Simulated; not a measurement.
**Energy ranking of SnPtSe3 structures**

Method: DFT PBE, scalar-relativistic, plane waves, PAW. Settings: cutoff 420 eV, Γ-centred meshes spaced at most about 0.3 Å⁻¹, and about 0.25 Å⁻¹ or finer for metals (2π included), Gaussian smearing. Spin is collinear in cells that carry moments; the others ran without spin or lost their moments.

The zero of energy is the elements' standard structures at the same level; no fitted shifts are applied. The references include grey tin.

These are static total energies at zero pressure. Only the structures computed here compete, so a lower one can exist. Spin–orbit coupling, which can matter for Pt, is left out. The reference form of Se is held partly by dispersion forces, which this level lacks. Another magnetic order may lie lower.

Invented guesses were relaxed alike, and ends that match in structure, energy and magnetic state were merged. ΔE counts from the first row. Coordination counts Se atoms around Pt and Sn (those within 1.25 times the shortest such distance or 1.15 times the sum of covalent radii; a plus sign parts nearer from farther groups; the shortest distance is added where it is long for a bond). The ends were matched against large subsets of the Crystallography Open Database and the Materials Project, so a missing match doesn't prove that a structure is unreported.

```csv
#,reached from,type and space group,atoms,Å³/atom,coordination,ΔE (meV/atom),gap on mesh (eV),moments,in databases
1,CaTiO3 type (Cmmm),Cmmm (No. 65),5,25.1,"Sn 2, Pt 6",0,0.00,none,no match
2,Tb3InN type (Pm-3m),"cubic perovskite, Pm-3m (No. 221)",5,25.1,"Sn 12 from 3.5 Å, Pt 6",69,0.00,none,no match
3,random cell,P6/mmm (No. 191),5,28.9,"Sn 12 from 3.8 Å, Pt 6",212,0.00,none,no match
4,BaVSe3 type (P6_3/mmc),P6_3/mmc (No. 194),10,28.4,"Sn 6, Pt 6",227,0.00,none,no match
5,random cell,P-62m (No. 189),5,31.2,"Sn 3+3, Pt 6+6 from 3.7 Å",535,0.00,none,no match
6,random cell,"cubic perovskite, Pm-3m (No. 221)",5,28.3,"Sn 6, Pt 12 from 3.7 Å",920,0.00,"parallel, 0.8 μB",no match
```

The lowest: Space group Cmmm (No. 65), orthorhombic, a = 5.619 Å, b = 8.658 Å, c = 5.165 Å. Sn has 2 Se at 2.81 Å; Pt has 6 Se at 2.58 Å; Se on a site of symmetry mmm has 2 Pt at 2.58 Å and 2 Sn at 2.81 Å; around Se on a site of symmetry 2/m lie 2 Pt at 2.58 Å and 2 Se at 2.81 Å. Its energy over the elements is +0.11 eV/atom. The separate elements lie lower, so it is unstable against them. An observed structure of this formula, if there is one, may be missing.

```yaml
crystal:
  lattice:
    - [2.80950, -4.32899, 0.00000]
    - [2.80950, 4.32899, 0.00000]
    - [0.00000, 0.00000, 5.16498]
  atoms:
    - { symbol: Sn, position: [0.50000, 0.50000, 0.00000] }
    - { symbol: Pt, position: [0.00000, 0.00000, 0.50000] }
    - { symbol: Se, position: [0.00000, 0.00000, 0.00000] }
    - { symbol: Se, position: [0.00000, 0.50000, 0.50000] }
    - { symbol: Se, position: [0.50000, 0.00000, 0.50000] }
```

The second: Space group Pm-3m (No. 221), cubic, a = 5.009 Å. Sn is surrounded by 12 Se at 3.54 Å; Pt is surrounded by 6 Se at 2.50 Å; around Se lie 2 Pt at 2.50 Å, 4 Sn at 3.54 Å and 8 Se at 3.54 Å. Counting Se atoms around Pt and Sn, the first has Sn 2, Pt 6 and the second has Sn 12 from 3.5 Å, Pt 6. Cells relaxed within their symmetry can be saddle points. Some candidate types were left out of the draw beforehand, so a known form may be missing.
